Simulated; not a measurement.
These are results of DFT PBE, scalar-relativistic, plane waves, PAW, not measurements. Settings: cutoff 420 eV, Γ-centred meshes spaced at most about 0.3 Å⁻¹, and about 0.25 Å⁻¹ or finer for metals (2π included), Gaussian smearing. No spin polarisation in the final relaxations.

All energies are static (0 K, no zero-point motion). All come from trial cells, and lower structures may exist.

Question: Order these relaxed structures of In2SiS by energy, lowest first, with the energy over the lowest of them.
A.

```cif
data_structure
_symmetry_space_group_name_H-M 'P4/mmm'
_symmetry_Int_Tables_number 123
_cell_length_a 3.9988
_cell_length_b 3.9988
_cell_length_c 5.5953
_cell_angle_alpha 90.000
_cell_angle_beta 90.000
_cell_angle_gamma 90.000
_cell_volume 89.47
loop_
_atom_site_label
_atom_site_type_symbol
_atom_site_symmetry_multiplicity
_atom_site_Wyckoff_symbol
_atom_site_fract_x
_atom_site_fract_y
_atom_site_fract_z
_atom_site_occupancy
In1 In 1 c 0.50000 0.50000 0.00000 1
In2 In 1 b 0.00000 0.00000 0.50000 1
Si1 Si 1 a 0.00000 0.00000 0.00000 1
S1 S 1 d 0.50000 0.50000 0.50000 1
```

B.

```cif
data_structure
_symmetry_space_group_name_H-M 'P-6m2'
_symmetry_Int_Tables_number 187
_cell_length_a 3.7366
_cell_length_b 3.7366
_cell_length_c 7.5000
_cell_angle_alpha 90.000
_cell_angle_beta 90.000
_cell_angle_gamma 120.000
_cell_volume 90.69
loop_
_atom_site_label
_atom_site_type_symbol
_atom_site_symmetry_multiplicity
_atom_site_Wyckoff_symbol
_atom_site_fract_x
_atom_site_fract_y
_atom_site_fract_z
_atom_site_occupancy
In1 In 2 i 0.66667 0.33333 0.74771 1
Si1 Si 1 a 0.00000 0.00000 0.00000 1
S1 S 1 b 0.00000 0.00000 0.50000 1
```

C.

```cif
data_structure
_symmetry_space_group_name_H-M 'P4/mmm'
_symmetry_Int_Tables_number 123
_cell_length_a 5.2522
_cell_length_b 5.2522
_cell_length_c 3.3195
_cell_angle_alpha 90.000
_cell_angle_beta 90.000
_cell_angle_gamma 90.000
_cell_volume 91.57
loop_
_atom_site_label
_atom_site_type_symbol
_atom_site_symmetry_multiplicity
_atom_site_Wyckoff_symbol
_atom_site_fract_x
_atom_site_fract_y
_atom_site_fract_z
_atom_site_occupancy
In1 In 2 f 0.00000 0.50000 0.00000 1
Si1 Si 1 a 0.00000 0.00000 0.00000 1
S1 S 1 d 0.50000 0.50000 0.50000 1
```

D.

```cif
data_structure
_symmetry_space_group_name_H-M 'P4/mmm'
_symmetry_Int_Tables_number 123
_cell_length_a 5.0142
_cell_length_b 5.0142
_cell_length_c 3.3890
_cell_angle_alpha 90.000
_cell_angle_beta 90.000
_cell_angle_gamma 90.000
_cell_volume 85.21
loop_
_atom_site_label
_atom_site_type_symbol
_atom_site_symmetry_multiplicity
_atom_site_Wyckoff_symbol
_atom_site_fract_x
_atom_site_fract_y
_atom_site_fract_z
_atom_site_occupancy
In1 In 2 e 0.00000 0.50000 0.50000 1
Si1 Si 1 a 0.00000 0.00000 0.00000 1
S1 S 1 c 0.50000 0.50000 0.00000 1
```

Answer: A (0 meV/atom), B (131 meV/atom), C (196 meV/atom), D (234 meV/atom). Forms: A P4/mmm; B P-6m2; C P4/mmm; D P4/mmm. Counting S or Si atoms around In (for each partner element, those within 1.25 times its shortest distance or 1.15 times the sum of covalent radii, where it is the nearest in units of that sum or under 1.3; a plus sign parts groups by distance over the sum of covalent radii; the shortest distance is added where it exceeds 1.18 times the sum of covalent radii): A has In 6; B has In 6; C has In 2+4; D has In 8 from 3.0 Å.

Cells relaxed within their symmetry can be saddle points. The P4/mmm cell of In2SiS came from shaking the P4/mmm one. Some types were kept out of the candidates beforehand, so the set may lack a known form.

Cost: 4 of the runs behind this (PBE cell relaxation; inputs of 4 atoms) needed 41 to 89 s of wall time each, on one thread of Arm Neoverse V2. Launch command: `dft run input.yaml --threads 1 --pin off --max-ram 2560MiB --backend cpu --events-out ev --progress --plain --runs-dir out`. The hosts were shared with other jobs. The program was a development build.
